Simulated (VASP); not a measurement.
**K2S (antifluorite), r²SCAN single-point calculation: VASP's output and the unnamed code's**

POSCAR

```
S  K
 1.0000000000000000
     0.0000000000000000    3.7027568516259741    3.7027568516259741
     3.7027568516259741    0.0000000000000000    3.7027568516259741
     3.7027568516259741    3.7027568516259741   -0.0000000000000000
 S   K
   1   2
Cartesian
 -0.0000000000000000 -0.0000000000000000  0.0000000000000000
  1.8513784258129868  1.8513784258129868  1.8513784258129868
  5.5541352774389621  5.5541352774389621  5.5541352774389621
```

VASP ran with the recommended PBE PAW datasets (24 valence electrons in the cell).

From OUTCAR

```
k-points           NKPTS =     16   k-points in BZ     NKDIM =     16   number of bands    NBANDS=     19

   NELECT =      24.0000    total number of electrons

   dimension x,y,z NGX =    40 NGY =   40 NGZ =   40
   dimension x,y,z NGXF=    80 NGYF=   80 NGZF=   80

  energy-cutoff  :      520.00
  volume of cell :      101.53
      direct lattice vectors                 reciprocal lattice vectors
     0.000000000  3.702756852  3.702756852    -0.135034522  0.135034522  0.135034522
     3.702756852  0.000000000  3.702756852     0.135034522 -0.135034522  0.135034522
     3.702756852  3.702756852  0.000000000     0.135034522  0.135034522 -0.135034522

 k-points in reciprocal lattice and weights: KPOINTS created by Atomic Simulation Env
   0.00000000  0.00000000  0.00000000       0.005
   0.16666667  0.00000000  0.00000000       0.037
   0.33333333  0.00000000  0.00000000       0.037
   0.50000000  0.00000000  0.00000000       0.019
   0.16666667  0.16666667  0.00000000       0.028
   0.33333333  0.16666667  0.00000000       0.111
   0.50000000  0.16666667  0.00000000       0.111
  -0.33333333  0.16666667  0.00000000       0.111
   ...

 E-fermi :  -0.5294

 k-point     1 :       0.0000    0.0000    0.0000
  band No.  band energies     occupation
      1     -31.0672      2.00000
      2     -30.9873      2.00000
      3     -13.8859      2.00000
      4     -13.8859      2.00000
      5     -13.8859      2.00000
      6     -13.6549      2.00000
      7     -13.6549      2.00000
      8     -13.6549      2.00000
      9     -10.6530      2.00000
     10      -0.8034      2.00000
     11      -0.8034      2.00000
     12      -0.8034      2.00000
     13       2.1490      0.00000
     14       5.3411      0.00000
     15       5.3411      0.00000
     16       7.3898      0.00000
     17       7.3898      0.00000
     18       7.3898      0.00000
     19       8.4768      0.00000

 k-point     2 :       0.1667    0.0000    0.0000
  band No.  band energies     occupation
      1     -31.0616      2.00000
      2     -30.9924      2.00000
      3     -13.8806      2.00000
      4     -13.8725      2.00000
      5     -13.8725      2.00000
      6     -13.6981      2.00000
      7     -13.6724      2.00000
      8     -13.6724      2.00000
      9     -10.5986      2.00000
     10      -0.9643      2.00000
     11      -0.7713      2.00000
     12      -0.7713      2.00000
     13       2.6813      0.00000
     14       5.3711      0.00000
     15       5.3711      0.00000
     16       6.7945      0.00000
     17       7.5672      0.00000
     18       7.5672      0.00000
     19       7.9870      0.00000

 k-point     3 :       0.3333    0.0000    0.0000
  band No.  band energies     occupation
      1     -31.0465      2.00000
      2     -31.0066      2.00000
      3     -13.8773      2.00000
      4     -13.8344      2.00000
      5     -13.8344      2.00000
      6     -13.7722      2.00000
      7     -13.7185      2.00000
      8     -13.7185      2.00000
      9     -10.4965      2.00000
     10      -1.1556      2.00000
     11      -0.7066      2.00000
     12      -0.7066      2.00000
     13       3.6813      0.00000
     14       5.5164      0.00000
     15       5.5164      0.00000
     16       5.8047      0.00000
     17       7.5740      0.00000
     18       7.6735      0.00000
     19       7.6738      0.00000

 k-point     4 :       0.5000    0.0000    0.0000
  band No.  band energies     occupation
      1     -31.0263      2.00000
      2     -31.0262      2.00000
      3     -13.8854      2.00000
      4     -13.7972      2.00000
      5     -13.7837      2.00000
      6     -13.7837      2.00000
      7     -13.7732      2.00000
      8     -13.7732      2.00000
      9     -10.4484      2.00000
     10      -1.2103      2.00000
     11      -0.6741      2.00000
     12      -0.6741      2.00000
     13       4.3431      0.00000
     14       5.0029      0.00000
     15       5.6469      0.00000
     16       5.6469      0.00000
     17       7.6137      0.00000
     18       7.6137      0.00000
     19       7.7616      0.00000

 k-point     5 :       0.1667    0.1667    0.0000
  band No.  band energies     occupation
      1     -31.0602      2.00000
      2     -30.9937      2.00000
      3     -13.9014      2.00000
      4     -13.9014      2.00000
      5     -13.8133      2.00000
      6     -13.7731      2.00000
      7     -13.6458      2.00000
      8     -13.6458      2.00000
      9     -10.5822      2.00000
     10      -1.0236      2.00000
     11      -0.7526      2.00000
     12      -0.7526      2.00000
     13       2.8387      0.00000
     14       5.0677      0.00000
     15       5.5688      0.00000
     16       7.3290      0.00000
     17       7.3521      0.00000
     18       7.3566      0.00000
     19       7.3566      0.00000

 ...

  Total        0.0122462      0.0122462      0.0122462      0.0000000      0.0000000      0.0000000
  in kB        0.1932444      0.1932444      0.1932444      0.0000000      0.0000000      0.0000000
  external PRESSURE =       0.1932444 kB  Pullay stress =       0.0000000 kB

 POSITION                                       TOTAL-FORCE (eV/Angst)
 -----------------------------------------------------------------------------------
      0.00000      0.00000      0.00000        -0.000000     -0.000000     -0.000000
      1.85138      1.85138      1.85138        -0.000000     -0.000000     -0.000000
      5.55414      5.55414      5.55414         0.000000      0.000000      0.000000
 -----------------------------------------------------------------------------------
    total drift:                               -0.000000     -0.000000      0.000000

  FREE ENERGIE OF THE ION-ELECTRON SYSTEM (eV)
  ---------------------------------------------------
  free  energy   TOTEN  =       -23.8130704493 eV

  energy  without entropy=      -23.8130704493  energy(sigma->0) =      -23.81307045
```

Each program uses its own PAW datasets. VASP's cell holds 24 valence electrons and the unnamed code's 24. The unnamed code's stress includes a Pulay correction; VASP's doesn't.

Task: What does the unnamed code give for the same cell and level of theory?

Result: gap between bands v and c 2.75 eV; least direct gap 2.95 eV; pressure 0.0 GPa.

The unnamed code printed

```
SCF 1 converged in 6 iterations: F = -3994.564919 eV  dr2 = 1.41e-8
  greatest PAW one-centre occupation: 0.989 electrons in one spin orbital (limit 2), on the K atom at site 2 (counted from 0), in its partial waves of l = 0
NSCF: frozen V_eff on 7 k-points
SCF converged after 6 iterations
Free energy (F): -3994.564919 eV
Harris-Foulkes:  -3994.564919 eV  (|F-HF|=9.79e-9)
Internal energy: -3994.564919 eV  (E = F + TS)
E sigma→0 (E₀):  -3994.564919 eV
Fermi energy:    2.354664 eV
--- Per-component energies (eV) ---
  E_band       = -243.471675
  E_kinetic    = 615.540403
  E_local      = -1373.568187  (includes V_loc(G=0)·N_el)
  E_nonlocal   = 53.304808
  E_hartree    = 479.181394
  E_xc         = -360.619575
  E_vxc        = -468.565681  (∫ρ·V_xc dr)
  E_paw        = -2185.273174  (= ΣΔE_a)
  E_vpaw       = -55.428663  (= ΣTr[D̂ρ^β])
  E_aug_tail   = -0.000003  (compensation charges beyond the density's cutoff)
  E_vtau       = 26.882941  (kinetic-family band-sum trace: ∫τ·v_τ [+ j·A + Jᵃ·Aᵃ] dr)
  E_ewald      = -1222.628447
  E_core_change = -0.502137  (= ΣΔE_core)
  E_smearing   = -0.000000  (= −TS)
  E_closure    = -0.000000  (closes the sum)
  Σ components = -3994.564919   (vs F -3994.564919, Δ=0.00e0)
--- Forces (eV/Å), atoms counted from 1 ---
  atom   1  S     -0.00000000     0.00000000    -0.00000000
  atom   2  K     -0.00000000     0.00000000     0.00000000
  atom   3  K      0.00000000     0.00000000     0.00000000
  max |Σ_I F_I| component: 1.62e-17 eV/Å
--- Stress (GPa, compression-positive) ---
        0.006535       0.000000      -0.000000
        0.000000       0.006535       0.000000
        0.000000      -0.000000       0.006535
  P = ⅓ Tr σ = 0.0065 GPa (0.065 kbar)
--- Band table (eV; the first three rows and the last of 16) ---
  k-point 0: bands = ["-28.0332", "-27.9525", "-10.8535", "-10.8535", "-10.8535", "-10.6193", "-10.6193", "-10.6193", "-7.6900", "2.1568", "2.1568", "2.1568", "5.1083", "8.3056", "8.3056", "10.3473"]
  k-point 1: bands = ["-28.0275", "-27.9577", "-10.8482", "-10.8399", "-10.8399", "-10.6638", "-10.6370", "-10.6370", "-7.6343", "1.9965", "2.1893", "2.1893", "5.6410", "8.3348", "8.3348", "9.7554"]
  k-point 2: bands = ["-28.0122", "-27.9719", "-10.8460", "-10.8013", "-10.8013", "-10.7393", "-10.6838", "-10.6838", "-7.5300", "1.8069", "2.2548", "2.2548", "6.6414", "8.4778", "8.4778", "8.7627"]
  k-point 15: bands = ["-27.9980", "-27.9847", "-11.0510", "-10.9348", "-10.8350", "-10.6683", "-10.5748", "-10.5591", "-7.4316", "1.8150", "2.1709", "2.3423", "6.2229", "8.4484", "9.0233", "9.7233"]
```

Run time: the r2SCAN single point behind this (3 atoms in its input) took 2.1 min of wall time on one MPI rank of Intel Xeon Platinum 8488C. Launch command: `mpirun -np 1 vasp_std`. The host was shared, so the time is rough.
